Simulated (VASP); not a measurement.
# Ni, hyperfine tensors: which settings are enough?

Ni, Fm-3m (no. 225), 1 atom in the cell. PBE, hyperfine tensors; PAW potentials Ni_pv (PBE set). VASP 6.6.1.

Wanted: contact field within 0.5 T.

POSCAR:
```
Ni
1.0
    0.0000000000      1.7375729330      1.7375729330
    1.7375729330      0.0000000000      1.7375729330
    1.7375729330      1.7375729330      0.0000000000
Ni
1
Direct
    0.0000000000      0.0000000000      0.0000000000
```

The series start from ENCUT (eV): 550; k mesh: 19 × 19 × 19; EDIFF (eV): 1e-7; SIGMA (eV): 0.1; LREAL: no. Each series keeps the choices made before it, and each single choice may use up half of a tolerance.

## ENCUT (eV)

| ENCUT (eV) | Contact field, largest deviation (T) | SCF iterations | Time (s) |
|---|---|---|---|
| 400 | 0.05 | 14 | 28 |
| 500 | 0.03 | 13 | 34 |
| 550 | 0.01 | 13 | 39 |
| 650 | 0.01 | 13 | 37 |
| 750 | 0.01 | 13 | 39 |
| 950 (reference) | 0.00 | 13 | 63 |

## k mesh

| k mesh | Contact field, largest deviation (T) | SCF iterations | Time (s) |
|---|---|---|---|
| 8 × 8 × 8 | 1.19 | 13 | 18 |
| 10 × 10 × 10 | 2.02 | 14 | 19 |
| 13 × 13 × 13 | 0.60 | 14 | 21 |
| 15 × 15 × 15 | 0.16 | 14 | 22 |
| 19 × 19 × 19 | 0.11 | 14 | 28 |
| 23 × 23 × 23 | 0.34 | 13 | 31 |
| 27 × 27 × 27 (reference) | 0.00 | 13 | 38 |

## EDIFF (eV)

| EDIFF (eV) | Contact field, largest deviation (T) | SCF iterations | Time (s) |
|---|---|---|---|
| 0.0001 | 0.01 | 11 | 30 |
| 1e-5 | 0.00 | 11 | 32 |
| 1e-6 | 0.01 | 12 | 35 |
| 1e-7 | 0.00 | 13 | 38 |
| 1e-8 (reference) | 0.00 | 14 | 40 |

## SIGMA (eV)

| SIGMA (eV) | Contact field, largest deviation (T) | SCF iterations | Time (s) |
|---|---|---|---|
| 0.3 | 0.32 | 11 | 32 |
| 0.2 | 0.12 | 11 | 31 |
| 0.1 | 0.00 | 11 | 30 |
| 0.05 (reference) | 0.00 | 11 | 31 |

These runs use the 27 × 27 × 27 mesh, and narrower widths need denser meshes.

## LREAL

| LREAL | Contact field, largest deviation (T) | SCF iterations | Time (s) |
|---|---|---|---|
| no | 0.00 | 11 | 31 |
| Auto | 0.00 | 11 | 55 |

## Question

The rows run from the loosest to the tightest (no order: LREAL). For each series: choose the loosest value from which every tighter one stays within half of the tolerance; where there is no order, keep the first row unless others stay within half of the tolerance and take at least 30 % less time, and then take the fastest.

## Answer

- ENCUT (eV): 400
- k mesh: 27 × 27 × 27, the tightest run, since the next looser one is off by more than half of the tolerance (convergence isn't shown beyond it)
- EDIFF (eV): 0.0001
- SIGMA (eV): 0.2
- LREAL: no

## All choices together

| Input | Contact field, largest deviation (T) |
|---|---|
| defaults, on a 15 × 15 × 15 mesh (naive) | 0.39 |
| chosen settings | 0.11 |
| reference settings throughout | 0.00 |

The chosen settings stay within the tolerance of the reference run, but the reference itself isn't shown to be converged in: k mesh.

Values of the reference run: Contact field: -10.16 T.

## The input

INCAR:
```
  GGA = PE
  PREC = Accurate
  ENCUT = 400
  EDIFF = 1E-4
  LREAL = F
  LASPH = T
  ALGO = Normal
  NELM = 120
  LWAVE = F
  LCHARG = F
  ISMEAR = 1
  SIGMA = 0.2
  ISPIN = 2
  MAGMOM = 1
  LORBIT = 11
  LMAXMIX = 4
  LHYPERFINE = T
  NGYROMAG = -3.8114
  KPAR = 2
```

KPOINTS:
```
Automatic mesh
0
Gamma
  27 27 27
  0 0 0
```

Commands:
```
cat potpaw_PBE.64/Ni_pv/POTCAR > POTCAR
mpirun -np 2 vasp_std > vasp.out
```

The naive input happens to agree within the tolerance here, in 17 s.

Limits: These potentials hold the 3s shell of Ni in the core; contact fields depend strongly on where it sits.

The chosen input took VASP 6.6.1 31 s on 2 cores (Intel Xeon Platinum 8488C (Sapphire Rapids)), a shared host.

## An input that fails: one k point for a small cell

It runs to its end, but against the unchanged starting input it is off by 1.65 T in the contact field.

k mesh: 19 × 19 × 19 becomes 1 × 1 × 1.

Changes against the starting input:
```
- KPAR = 2
```
